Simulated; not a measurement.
**Pd, simple cubic: geometry optimisation**

All numbers below come from an electronic-structure code, DFT, PBE, plane waves (420 eV) with PAW, scalar-relativistic.

k-point mesh 12×12×12, Fermi-Dirac smearing 0.1 eV, no spin polarisation. Cell and atoms relax.

Starting structure:

```
Pd
1.0
     2.51410    0.00000    0.00000
     0.00000    2.51410    0.00000
     0.00000    0.00000    2.51410
Pd
1
Direct
  0.00000 0.00000 0.00000
```

Task: The pressure at the start is 19.6 GPa. By how much does the volume change?

Result: From 15.89 to 17.89 Å³ per atom, 12.6 %. The final cell has a = 2.616 Å.

Task: How much energy does the relaxation gain?

Result: 108.1 meV per atom.

Timing: the PBE relaxation behind this needed 10 s on one thread of Intel Xeon Platinum 8259CL (Skylake/Cascade Lake). The host was shared, so the time is rough. The program was a development build.
